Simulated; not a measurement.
# HfPt: reading a single point

```
Pt Hf
1.0
     3.23750    0.00000    0.00000
     0.00000    3.23750    0.00000
     0.00000    0.00000    3.23750
Pt Hf
1 1
Direct
  0.50000 0.50000 0.50000
  0.00000 0.00000 0.00000
```

Method: r2SCAN, no spin polarisation; PAW, plane waves to 500 eV, 10×10×10 Γ-centred mesh, fermi-dirac occupations (width 0.0861 eV), atoms fixed.

(1) What happens at the Fermi level?

(2) Which element gives electrons and which takes them?

(3) What does the stress say?

(4) Describe some of the short contacts.

Origin: a known structure type with other elements, at an estimated volume, so it need not be a known compound. Caveats: atoms or cell far from equilibrium.

Results:

(1) It is a metal, with about 1.4 states/eV a cell as the mean within 0.25 eV of the Fermi level, mostly Hf d (63 %) and Pt d (22 %).

(2) Bader charges in e: Hf +1.75, Pt -1.75. In the mean Hf gives up most and Pt takes most.

(3) The pressure is 15.7 GPa (compression positive), so with the atoms held at these fractions the cell would first expand.

(4) Pt–Hf at 2.80 Å: least valence density 0.32 e/Å³ and ELF 0.24 there. Pt–Pt at 3.24 Å: least valence density 0.24 e/Å³ and ELF 0.28 there. Hf–Hf at 3.24 Å: least valence density 0.16 e/Å³ and ELF 0.19 there. These are pseudo-fields; inside the PAW spheres they differ from the all-electron ones.

Time and hardware: the run behind this (2 atoms in its input) needed 21 s (wall time) on one thread (processor not recorded). The program was a development build.
